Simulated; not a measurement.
## Cs2TeI6: reading a single point

```xyz
9
Lattice="0.0000 5.8217 5.8217 5.8217 0.0000 5.8217 5.8217 5.8217 0.0000" Properties=species:S:1:pos:R:3 pbc="T T T"
Cs    2.9108    2.9108    2.9108
Cs    8.7325    8.7325    8.7325
Te    0.0000    0.0000    0.0000
I     2.7944    5.8217    5.8217
I     5.8217    2.7944    5.8217
I     8.8489    5.8217    5.8217
I     5.8217    8.8489    5.8217
I     5.8217    5.8217    2.7944
I     5.8217    5.8217    8.8489
```

The numbers come from plane-wave PAW DFT: r2SCAN, spin-orbit coupling, 500 eV, 4×4×4 Γ-centred k points, gaussian occupations (width 0.0154 eV). Nothing was relaxed.

The state carries no moments; the state need not be the lowest.

Stress: The pressure is 3.4 GPa (compression positive), so with the atoms held at these fractions the cell would first expand; the forces are large, so a full relaxation may end otherwise.
Band edges: Within 0.7 eV of the edges, the states project mainly on I p (88 %) below the gap and on I p (47 %) and Te p (44 %) above it.
Formation energy: -0.86 eV an atom against the elements' usual phases (free molecules for gases, crystals otherwise, with no correction for O₂ or N₂), so it is bound against them; other compounds may still compete. Relaxing would lower it.
Electronic structure: The gap is 1.69 eV, indirect (the least direct gap found is 1.93 eV).
Charges: Bader charges in e: Cs +0.84, Te +0.99, I -0.45. In the mean Te gives up most and I takes most.

Origin: a known structure type with other elements, at an estimated volume, so it need not be a known compound.

Timing: the run behind this (9 atoms in its input) needed 6.3 min on 4 threads (processor not recorded). The program was a development build.
